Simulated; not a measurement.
A generator proposed this cell of Sc₂TaO₂.

```
Sc Ta O
1.0
     3.81354    0.00000    0.00000
    -1.90677    3.30262    0.00000
     0.00000    0.00000    6.26510
Sc Ta O
2 1 2
Cartesian
  0.0000 2.2017 3.9733
  1.9068 1.1009 2.2918
  0.0000 0.0000 0.0000
  0.0000 2.2017 1.5707
  1.9068 1.1009 4.6944
```

These are results of DFT PBE, scalar-relativistic, plane waves, PAW, not measurements. Cutoff 420 eV; k points 6×6×4 on the computed 5-atom cell (Γ-centred); Gaussian smearing, width 0.10 eV; no spin polarisation.

Energies over the elements count from the elements' standard structures at the same level (O₂ as a molecule), with no fitted energy shifts.

Q: What does a single point on this coarse mesh give?

A: The pressure is -15.6 GPa (the mean over three directions, positive in compression), the largest force is 3.13 eV/Å, and the energy is −0.85 eV/atom against the elements. The shortest distance is 2.32 Å.

Q: Is it a good guess?

A: A rough one: relaxing gains about 0.70 eV/atom (the start's value is from the coarse mesh, so the gain is rough) in 36 ionic steps and ends at −1.55 eV/atom on the finer mesh. The symmetry stays P-3m1 (No. 164). The volume per atom shrinks by 12.7 %, from 15.8 to 13.8 Å³. The shortest distance goes from 2.32 Å (Sc–O) to 2.22 Å (Sc–O). The ratio c/a of the conventional cell changes by a factor of 1.43. Conventional cell: a = 3.234 Å, c = 7.607 Å. Sc has 3 O at 2.22 Å and 3 Ta at 3.08 Å; Ta is surrounded by 6 O at 2.24 Å and 6 Sc at 3.08 Å; around O lie 3 Sc at 2.22 Å and 3 Ta at 2.24 Å.

The last run used a 12×12×6 mesh (in the run's order of axes) for its 5-atom cell and Gaussian smearing of 0.10 eV. These runs have no spin–orbit coupling, which can matter for Ta. An odd number of electrons in the primitive cell allows no gap without spin; a larger cell or a magnetic state could open one. The relaxation can't lower the symmetry of the start, and the grade says only how near the guess is to its own end. A structure relaxed within its symmetry needn't be a true minimum. Another cell of Sc2TaO2 relaxed alike but with spin, in I4/mmm, lies 104 meV/atom lower, so this cell isn't the stable form at this level.

Wall-clock times with 5 atoms in the input, where recorded: PBE single point (3 runs), 6.5 to 31 s each; PBE cell relaxation (3 runs), 2.5 to 15 min each. They ran on one thread of Intel Xeon at 2.5 GHz (Skylake/Cascade Lake). Launch command: `dft run input.yaml --threads 1 --pin off --max-ram 2560MiB --backend cpu --events-out ev --progress --plain --runs-dir out`. This isn't a like-for-like benchmark. The hosts were shared, and the program was a development build.
